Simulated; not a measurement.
A plane-wave DFT run (scalar-relativistic PAW potentials unless the input names others): input and command.

```yaml
crystal:
  lattice:
    - [3.8720361461, 0.0, 0.0]
    - [-1.9360180731, 3.3532816669, 0.0]
    - [0.0, 0.0, 4.1818478123]
  atoms:
    - { symbol: Ta, position: [0.0, 0.0, 0.0] }
    - { symbol: C, position: [0.0, 0.0, 0.5] }
    - { symbol: C, position: [0.3333333333, 0.6666666667, 0.0] }
    - { symbol: C, position: [0.6666666667, 0.3333333333, 0.0] }
basis:
  ecutwfc: 420
kpoints:
  mp_grid: { grid: [12, 12, 12] }
hamiltonian:
  xc: pbe
scf:
  max_iter: 60
output:
  forces: true
  eigenvalues: true
  stress: true
relax:
  adjacent_minimum: "off"
  f_tol: 0.01
  max_steps: 80
  cell: { stress_tol: 0.05 }
```

```bash
dft run input.yaml --threads 1 --pin off --max-ram 2560MiB --backend cpu --events-out ev --progress --plain --runs-dir out
```

Question: Will this input run?

Answer: The program refuses it, because of no occupation method (scf.occupations: {"method": "gaussian", "width": 0.1} → not typed). With the sound run's settings it is accepted.

Abridged log:
```
Error: YAML parse error: `scf.occupations.method` is required: fixed only where the cell keeps a band gap throughout the run, explicit beside scf.occupations.values (under evaluate: without them), else a smearing such as fermi_dirac (scf.occupations.width is optional; its entry in the input reference gives the default)
```